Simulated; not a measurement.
Level of theory: DFT PBE, scalar-relativistic, plane waves, PAW. Settings: cutoff 420 eV, Γ-centred meshes spaced at most about 0.3 Å⁻¹, and about 0.25 Å⁻¹ or finer for metals (2π included), Gaussian smearing. No spin polarisation.

Each guess is relaxed in cell and atoms at zero pressure, on a coarse mesh first where it starts far from rest and then on a converged one. The steps can't lower the symmetry of the start, but it can rise. Energies are static (0 K, no zero-point motion).

Two unrelaxed guesses for Ga₂Te₂O:

A.

```xyz
5
Lattice="4.0922 0.0000 0.0000 -2.0461 3.5439 0.0000 0.0000 0.0000 5.9978" Properties=species:S:1:pos:R:3 pbc="T T T"
Ga    0.0000    0.0000    2.3297
Ga    0.0000    0.0000    3.6682
Te    0.0000    2.3626    2.9989
Te    2.0461    1.1813    2.9989
O     0.0000    0.0000    2.9989
```

B.

```xyz
5
Lattice="-2.2801 2.2801 5.3092 2.2801 -2.2801 5.3092 2.2801 2.2801 -5.3092" Properties=species:S:1:pos:R:3 pbc="T T T"
Ga    2.2801    0.0000    2.6546
Ga    0.0000    2.2801    2.6546
Te    0.0000    0.0000    6.7989
Te    0.0000    0.0000    3.8194
O     0.0000    0.0000    0.0000
```

Problem. Where do they end, and which end is lower?

Solution. A ends lower, by 0.38 eV/atom. A: P6/mmm at 17.4 Å³/atom → P6/mmm at 40.6 Å³/atom; B: I4/mmm at 22.1 Å³/atom → I4/mmm at 22.9 Å³/atom. Counting O or Te atoms around Ga (for each partner element, those within 1.25 times its shortest distance or 1.15 times the sum of covalent radii, where it is the nearest in units of that sum or under 1.3), the end of A has Ga 1 and the end of B has Ga 4. End of A. Conventional cell: a = 5.280 Å, c = 8.399 Å. Around Ga lie 1 O at 1.93 Å and 6 Te at 3.61 Å; around Te lie 3 O at 3.05 Å, 3 Te at 3.05 Å and 6 Ga at 3.61 Å; O is surrounded by 2 Ga at 1.93 Å and 6 Te at 3.05 Å. End of B. Conventional cell: a = 4.072 Å, c = 13.802 Å. Around Ga lie 4 Te at 2.78 Å and 4 Ga at 2.88 Å; around Te lie 4 Ga at 2.78 Å, 1 Te at 3.11 Å and 4 O at 3.27 Å; O has 8 Te at 3.27 Å (long contacts).

Ends held by symmetry can be saddle points. Neither end is the lowest form computed: that has space group P6_3/mmc (No. 194) and lies 0.65 eV/atom below the better end. No dispersion correction is applied, so the spacing and binding between layers, chains or molecules are poorly described (P6/mmm), and this can change margins and order among such cells. These runs have no spin–orbit coupling, which can matter for Te. Some candidate types were left out of the draw beforehand, so a known form may be missing.
